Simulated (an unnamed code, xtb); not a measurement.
# Ligand exchange: C3H8O + B(CH3)2(SH) → C3H8S + B(CH3)2(OH)

Species: C3H8O (1-propanol) `CCCO`, singlet; B(CH3)2(SH), singlet; C3H8S (1-propanethiol) `CCCS`, singlet; B(CH3)2(OH), singlet. The partners trade OH for SH: C–OH and B–SH bonds give way to C–SH and B–OH.

Shapes, held fixed at every level: PBE0-D4/def2-TZVP. Flexible molecules stand in one conformer, not always the lowest. Programs: unnamed code, xtb 6.7.1. Electronic energies: no zero-point or thermal term.

Q: Estimate ΔE of this reaction.

A: The highest level, CCSD(T)/CBS estimate, gives ΔE = -86.4 kJ/mol; the levels span -86.9 to -73.2. The column of differences is taken from that level and isn't an error. No measured value is set beside it here. The CBS estimate extrapolates MP2 from def2-TZVPP and def2-QZVPP and adds CCSD(T) − MP2 in the triple-zeta set, cores frozen. Core time is wall time times threads, on shared x86 and Arm servers, and rough.

```csv
level,kind,ΔE (kJ/mol),less CCSD(T)/CBS estimate,core time (sum over the molecules)
GFN0-xTB,semi-empirical,-73.2,+13.2,–
HF/def2-TZVPP,Hartree–Fock,-84.2,+2.2,–
r2SCAN-D4/def2-TZVPP,meta-GGA,-81.7,+4.7,58 s
B3LYP-D4/def2-TZVPP,global hybrid,-84.9,+1.5,58 s
wB97M-V/def2-TZVPP,range-separated hybrid,-86.9,-0.5,2.3 min
wB97X-V/def2-TZVPP,range-separated hybrid,-83.1,+3.3,96 s
CCSD(T)/def2-TZVPP,coupled cluster or CI,-84.9,+1.5,20 min
CCSD/def2-TZVPP,coupled cluster or CI,-85.4,+1.0,–
CCSD(T)/CBS estimate,coupled cluster or CI,-86.4,0.0,25 min
```

Timing: on various AMD EPYC, Arm Neoverse and Intel Xeon processors (where recorded). For example: PBE0-D4/def2-TZVP vibrational analysis in the unnamed code (3 runs, 11 to 12 atoms), 2.4 to 3.3 min each on 2 threads. Some hosts were shared, so the times are rough. The unnamed code was a development build.
